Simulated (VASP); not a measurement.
Runs of VASP 6.6.1 on Pt. It takes space group R-3m (No. 166, trigonal). Conventional cell: a = 6.491 Å, b = 6.491 Å, c = 16.605 Å, α = 90.00°, β = 90.00°, γ = 120.00°. Pt (site symmetry m) has 6 Pt at 2.21 to 2.39 Å as nearest neighbours. Pt (site symmetry m) is surrounded by 7 Pt at 2.36 to 2.66 Å. The cell was built by a generator and needn't be a form met in nature.

```csv
task,cell,k mesh,cutoff (eV),mesh quality,gap on the mesh (eV),pressure (GPa),largest force (eV/Å)
single point,"R-3m, 16.83 Å³/atom",3 × 3 × 3,520,coarse,none,85.4,10.17
single point,"R-3m, 20.52 Å³/atom",6 × 6 × 6,520,not flagged,none,-0.4,0.01
single point,"R-3m, 20.55 Å³/atom",3 × 3 × 3,520,not flagged,none,(a),0.03
relaxation of cell and atoms,relaxed,3 × 3 × 3,600,coarse,none,0.2,0.03
```

Alike in all rows: level PBEsol; potentials or basis VASP PAW PBE potentials, release 64 (Pt); no spin polarisation; smearing gaussian 0.1 eV.

Question: Fill in the values left out.

Answer: (a) -0.2.

Caveats: some runs use coarse meshes; the PAW data sets were made with another functional, which shifts forces and pressure a little; the pressure on the cell as given is tens of GPa (some runs); the volume moved by over 15 % at a fixed basis, so the end points are rough (some runs).

A k mesh can miss the band edges, and the runs leave out spin-orbit coupling on Pt.

A gap of «none» marks a metal or a gap under the smearing width.

Wall times with 12 atoms in the input: PBEsol single point (3 runs), 75 s to 5.7 min each; PBEsol cell relaxation, 30 min. They ran on one MPI rank of Intel Xeon 6975P-C (Granite Rapids). Launch command: `mpirun -np 1 vasp_std > vasp.out`. The times give a sense of scale, and aren't a controlled comparison. The hosts were shared with other jobs, which can slow a run.
